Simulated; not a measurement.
## Two states of GdCd

```
Cd Gd
1.0
     0.00000    2.82711    2.82711
     5.65422    0.00000    5.65422
     2.82711    2.82711    0.00000
Cd Gd
2 2
Cartesian
  0.0000 0.0000 0.0000
  2.8271 0.0000 2.8271
  2.8271 2.8271 2.8271
  5.6542 2.8271 5.6542
```

The numbers come from plane-wave PAW DFT: PBE, 420 eV, 6×3×6 Γ-centred k points, gaussian occupations (width 0.1155 eV). Nothing was relaxed.

State A: Gd3 up, Gd4 up (collinear spin). State B: Gd3 up, Gd4 down (collinear spin).

Task: Which state is lower, and how do they differ?

Result: State A is lower by 23.6 meV an atom at zero smearing.

| state | free energy (meV/atom) | largest moment in a small sphere (μB) | net moment (μB/cell) | gap on mesh (eV) | pressure (GPa) | largest force (eV/Å) |
| --- | --- | --- | --- | --- | --- | --- |
| A | 0.0 | 7.24 | 16.26 | metal | 26.6 | 0.00 |
| B | 23.4 | 7.04 | 0.00 | metal | 27.2 | 0.00 |

Origin: a known structure type with other elements, at an estimated volume, so it need not be a known compound. Caveats: the k mesh is coarse if the cell is a metal; atoms or cell far from equilibrium; f shells without a U or exact exchange are poorly placed.

Cost: of two timed runs behind this (inputs of 4 atoms), the shorter took 1.7 min of wall time and the longer 2 min, on one thread (processor not recorded). The program was a development build.
